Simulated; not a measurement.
Theory: DFT PBE, scalar-relativistic, plane waves, PAW. All cells share a 420 eV cutoff and Γ-centred k meshes spaced at most about 0.3 Å⁻¹ (about 0.25 or finer for metals, 2π included). No spin polarisation.

All energies are static (0 K, no zero-point motion).

Two forms of Cd3SnS4 were relaxed alike.

A.

```yaml
crystal:
  lattice:
    - [-3.04376, 3.04376, 6.04917]
    - [3.04376, -3.04376, 6.04917]
    - [3.04376, 3.04376, -6.04917]
  atoms:
    - { symbol: Cd, position: [0.25000, 0.75000, 0.50000] }
    - { symbol: Cd, position: [0.50000, 0.50000, 0.00000] }
    - { symbol: Cd, position: [0.75000, 0.25000, 0.50000] }
    - { symbol: Sn, position: [0.00000, 0.00000, 0.00000] }
    - { symbol: S, position: [0.13389, 0.13389, 0.53229] }
    - { symbol: S, position: [0.60160, 0.60160, 0.46771] }
    - { symbol: S, position: [0.39840, 0.86611, 0.00000] }
    - { symbol: S, position: [0.86611, 0.39840, 0.00000] }
```

B.

```yaml
crystal:
  lattice:
    - [3.96255, 0.00000, 0.00000]
    - [0.00000, 3.96255, 0.00000]
    - [0.00000, 0.00000, 11.09478]
  atoms:
    - { symbol: Cd, position: [0.50000, 0.50000, 0.74378] }
    - { symbol: Cd, position: [0.00000, 0.00000, 0.50000] }
    - { symbol: Cd, position: [0.50000, 0.50000, 0.25622] }
    - { symbol: Sn, position: [0.00000, 0.00000, 0.00000] }
    - { symbol: S, position: [0.00000, 0.00000, 0.25714] }
    - { symbol: S, position: [0.50000, 0.50000, 0.00000] }
    - { symbol: S, position: [0.00000, 0.00000, 0.74286] }
    - { symbol: S, position: [0.50000, 0.50000, 0.50000] }
```

Question: Which would you expect to be lower, and how large is the difference?

Answer: A is lower, by 34 meV/atom. A has Cd and Sn ordered on zinc blende sites, space group I-42m (No. 121), 28.0 Å³/atom and a gap of 1.33 eV on its mesh; B has Cd and Sn ordered on rock salt sites, space group P4/mmm (No. 123), 21.8 Å³/atom and no gap. Counting S atoms around Cd and Sn (those within 1.25 times the shortest such distance or 1.15 times the sum of covalent radii), A has Cd 4, Sn 4 and B has Cd 6, Sn 6. The lower one is the more open, so pressure narrows the difference. Both come from invented guesses.

Kohn–Sham gaps at this level usually fall short of measured ones. The zero gap of P4/mmm may come from the functional, which often closes small gaps. Cells relaxed within their symmetry can be saddle points.
